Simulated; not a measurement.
Method: DFT PBE, scalar-relativistic, plane waves, PAW. All cells share a 420 eV cutoff and Γ-centred k meshes spaced at most about 0.3 Å⁻¹ (about 0.25 or finer for metals, 2π included). No spin polarisation in the final relaxations.

Temperature and zero-point effects are left out.

Compare these two cells of Cd2HgSe3, each relaxed at this level.

A. Space group P3m1 (No. 156), trigonal, a = 4.399 Å, c = 10.758 Å. Around Cd on its first site lie 4 Se at 2.69 Å; Cd on its second site has 4 Se at 2.69 Å; Hg is surrounded by 4 Se at 2.70–2.71 Å; around Se on its first site lie 4 Cd at 2.69 Å; around Se on its second site lie 3 Cd at 2.69 Å and 1 Hg at 2.71 Å; 1 more site not described.

B. Space group P6_3mc (No. 186), hexagonal, a = 4.399 Å, c = 21.539 Å. Cd on its first site is surrounded by 4 Se at 2.69 Å; Cd on its second site is surrounded by 4 Se at 2.69 Å; Hg is surrounded by 4 Se at 2.70–2.71 Å; Se on its first site is surrounded by 3 Cd at 2.69 Å and 1 Hg at 2.71 Å; Se on its second site has 1 Cd at 2.69 Å and 3 Hg at 2.70 Å; 1 more site not described.

**Question.** Which is lower in energy, and by how much?

**Answer.** They are level within the accuracy (3 meV/atom apart, with A the lower in these runs). A has Cd and Hg ordered on zinc blende sites, space group P3m1 (No. 156), 30.0 Å³/atom and no gap on its mesh; B has Cd and Hg ordered on wurtzite sites, space group P6_3mc (No. 186), 30.1 Å³/atom and no gap. Both come from invented guesses.

These runs have no spin–orbit coupling, which can matter for Hg. Cells relaxed within their symmetry can be saddle points.

Of two of the runs behind this (PBE cell relaxation; inputs of 6 to 12 atoms), the shorter took 5 min of wall time and the longer 12 min, on one thread of Intel Xeon at 2.7 GHz. Launch command: `dft run input.yaml --threads 1 --pin off --max-ram 2560MiB --backend cpu --events-out ev --progress --plain --runs-dir out`. The hosts were shared, so the times are rough. The program was a development build.
